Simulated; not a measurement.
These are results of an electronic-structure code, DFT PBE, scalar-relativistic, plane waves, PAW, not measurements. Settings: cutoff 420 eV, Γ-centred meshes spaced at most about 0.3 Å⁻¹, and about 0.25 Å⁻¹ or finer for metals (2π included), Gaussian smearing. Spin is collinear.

Each guess is relaxed in cell and atoms at zero pressure, on a coarse mesh first where it starts far from rest and then on a converged one. The steps can't lower the symmetry of the start, but it can rise. Energies are static (0 K, no zero-point motion).

Two unrelaxed guesses for ZrNbTe3:

A.

```cif
data_structure
_symmetry_space_group_name_H-M 'P4mm'
_symmetry_Int_Tables_number 99
_cell_length_a 4.6856
_cell_length_b 4.6856
_cell_length_c 5.0438
_cell_angle_alpha 90.000
_cell_angle_beta 90.000
_cell_angle_gamma 90.000
_cell_volume 110.74
loop_
_atom_site_label
_atom_site_type_symbol
_atom_site_symmetry_multiplicity
_atom_site_Wyckoff_symbol
_atom_site_fract_x
_atom_site_fract_y
_atom_site_fract_z
_atom_site_occupancy
Zr1 Zr 1 b 0.50000 0.50000 0.52510 1
Nb1 Nb 1 a 0.00000 0.00000 0.00000 1
Te1 Te 1 b 0.50000 0.50000 0.95090 1
Te2 Te 2 c 0.50000 0.00000 0.47420 1
```

B.

```cif
data_structure
_symmetry_space_group_name_H-M 'R-3m:H'
_symmetry_Int_Tables_number 166
_cell_length_a 5.2369
_cell_length_b 5.2369
_cell_length_c 20.7963
_cell_angle_alpha 90.000
_cell_angle_beta 90.000
_cell_angle_gamma 120.000
_cell_volume 493.92
loop_
_atom_site_label
_atom_site_type_symbol
_atom_site_symmetry_multiplicity
_atom_site_Wyckoff_symbol
_atom_site_fract_x
_atom_site_fract_y
_atom_site_fract_z
_atom_site_occupancy
Zr1 Zr 3 b 0.33333 0.66667 0.16667 1
Nb1 Nb 3 a 0.00000 0.00000 0.00000 1
Te1 Te 9 e 0.50000 0.00000 0.00000 1
```

Question: Where do they end, and which end is lower?

Answer: A ends lower, by 0.52 eV/atom. A: P4mm at 22.1 Å³/atom → P4mm at 39.1 Å³/atom; B: R-3m at 32.9 Å³/atom → R-3m at 32.2 Å³/atom. Counting Te atoms around Nb and Zr (those within 1.25 times the shortest such distance or 1.15 times the sum of covalent radii; a plus sign parts nearer from farther groups), the end of A has Zr 1+4, Nb 4 and the end of B has Zr 6, Nb 6. End of A. Conventional cell: a = 5.175 Å, c = 7.293 Å. Around Zr lie 1 Te at 2.61 Å, 4 Te at 2.86 Å and 4 Nb at 3.66 Å; Nb is surrounded by 4 Te at 2.90 Å and 4 Zr at 3.66 Å; Te on a site of symmetry 4mm is surrounded by 1 Zr at 2.61 Å; 1 more site not described. End of B. Conventional cell: a = 6.717 Å, c = 12.348 Å. Around Zr lie 6 Te at 2.83 Å; Nb has 6 Te at 3.36 Å; Te has 2 Zr at 2.83 Å, 4 Te at 3.36 Å and 2 Nb at 3.36 Å.

Ends held by symmetry can be saddle points. No dispersion correction is applied, so the spacing and binding between layers, chains or molecules are poorly described (P4mm), and this can change margins and order among such cells. Spin–orbit coupling, which can matter for Te, is left out. The magnetic state reached may not be the lowest. Some types were kept out of the candidates beforehand, so the set may lack a known form.
